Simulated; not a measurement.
## Stability test of a BaBe₃ cell

Theory: DFT PBE, scalar-relativistic, plane waves, PAW. Settings: cutoff 420 eV, Γ-centred mesh 6×6×10 on the computed 8-atom cell, Gaussian smearing of 0.10 eV; no spin polarisation.

The cell below (8 atoms, P6_3/mmc (No. 194)) is relaxed within its symmetry. It is a trial structure, and others of BaBe₃ can lie lower.

```
CELL_PARAMETERS angstrom
7.04553 0.00000 0.00000
-3.52277 6.10161 0.00000
0.00000 0.00000 3.57826
ATOMIC_POSITIONS crystal
Ba 0.33333 0.66667 0.25000
Ba 0.66667 0.33333 0.75000
Be 0.89874 0.79749 0.25000
Be 0.10126 0.89874 0.75000
Be 0.20251 0.10126 0.25000
Be 0.10126 0.20251 0.75000
Be 0.89874 0.10126 0.25000
Be 0.79749 0.89874 0.75000
```

For the test it was strained at random by about 1.5 %, the atoms were moved at random (σ = 0.15 Å), and all was relaxed without symmetry on a coarse k mesh with 0.1 eV smearing.

For metals, differences of a few meV/atom aren't resolved.

Task: Does it come back?

Result: It returns to P6_3/mmc (No. 194), within 1 meV/atom of the start's energy. No instability shows in this cell, though one random start can't exclude a very soft mode.

Cost: 3 runs of about 4.4 core-minutes in all, on Intel Xeon Platinum 8488C (Sapphire Rapids) (shared hosts).